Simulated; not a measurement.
**Two states of FeO**

```
Fe O
1.0
     4.34723    2.17362    2.17362
     2.17362    4.34723    2.17362
     2.17362    2.17362    4.34723
Fe O
2 2
Cartesian
  0.0000 0.0000 0.0000
  4.3472 4.3472 4.3472
  2.1736 2.1736 2.1736
  6.5208 6.5208 6.5208
```

Level: PBE, with U_eff = 4.4 eV on Fe d (all-electron-ortho-atomic projectors); 420 eV; 7×7×7 Γ-centred mesh; fermi-dirac occupations (width 0.0499 eV); the program, fixed geometry.

State A: Fe1 up, Fe2 down (collinear spin). State B: Fe1 up, Fe2 up (collinear spin).

Problem. Which state is lower, and how do they differ?

Solution. State A is lower by 23.2 meV an atom at zero smearing.

| state | free energy (meV/atom) | largest moment in a small sphere (μB) | net moment (μB/cell) | gap on mesh (eV) | pressure (GPa) | largest force (eV/Å) |
| --- | --- | --- | --- | --- | --- | --- |
| A | 0.0 | 3.44 | 0.00 | 1.90 | 6.4 | 0.28 |
| B | 23.2 | 3.50 | 8.00 | 0.93 | 7.8 | 0.32 |

Origin: a known structure type with other elements, at an estimated volume, so it need not be a known compound. Caveats: gaps of Fe, Co and Ni magnets come out low on these datasets; the state breaks the symmetry of the cell; an odd or shifted mesh can miss the band edges, so this level's true gap may be smaller.

Cost: of two timed runs behind this (inputs of 4 atoms), the shorter needed 66 s of wall time and the longer 78 s, on one thread (processor not recorded). The program was a development build.
